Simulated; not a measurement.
A generator proposed this cell of CaO.

```
Ca O
1.0
     3.16830    0.00000    0.00000
    -1.58415    2.74382    0.00000
     0.00000    0.00000    3.05820
Ca O
1 1
Direct
  0.66667 0.33333 0.00000
  0.33333 0.66667 0.50000
```

Method: DFT PBE, scalar-relativistic, plane waves, PAW. Cutoff 420 eV; k points 6×6×6 on the computed 2-atom cell (Γ-centred); Gaussian smearing, width 0.10 eV; no spin polarisation.

The zero of energy is the elements' standard structures at the same level (O₂ as a molecule); no fitted shifts are applied.

Q: What does a single point on this coarse mesh give?

A: The pressure is 5.9 GPa (the mean over three directions, positive in compression), the largest force is 0.00 eV/Å (symmetry fixes the atoms), and the energy is −2.65 eV/atom against the elements. The shortest distance is 2.38 Å.

Q: Is it a good guess?

A: A good one: relaxing gains about 0.05 eV/atom in 9 ionic steps and ends at −2.696 eV/atom on the finer mesh. The symmetry stays P-6m2 (No. 187). The end has the tungsten carbide type. The volume per atom grows by 6.4 %, from 13.3 to 14.1 Å³. The shortest distance goes from 2.38 Å (Ca–O) to 2.42 Å (Ca–O). Conventional cell: a = 3.300 Å, c = 2.999 Å. Ca is surrounded by 6 O at 2.42 Å; O has 6 Ca at 2.42 Å.

The last run used a 9×9×8 mesh (in the run's order of axes) for its 2-atom cell and Gaussian smearing of 0.02 eV. The relaxation can't lower the symmetry of the start, and the grade says only how near the guess is to its own end. A later test with randomly moved atoms came back to the same energy, though modes that don't fit the test's cell weren't probed.

Wall time of the runs with 2 atoms in the input, where recorded: PBE single point, 0.84 s; PBE cell relaxation (2 runs), 4.1 to 6.6 s each. They ran on one thread of Arm Neoverse V2. Launch command: `dft run input.yaml --threads 1 --pin off --max-ram 2048MiB --backend cpu --events-out ev --progress --plain --runs-dir out`. Each time covers all that its run computed. The hosts were shared with other jobs. The program was a development build.
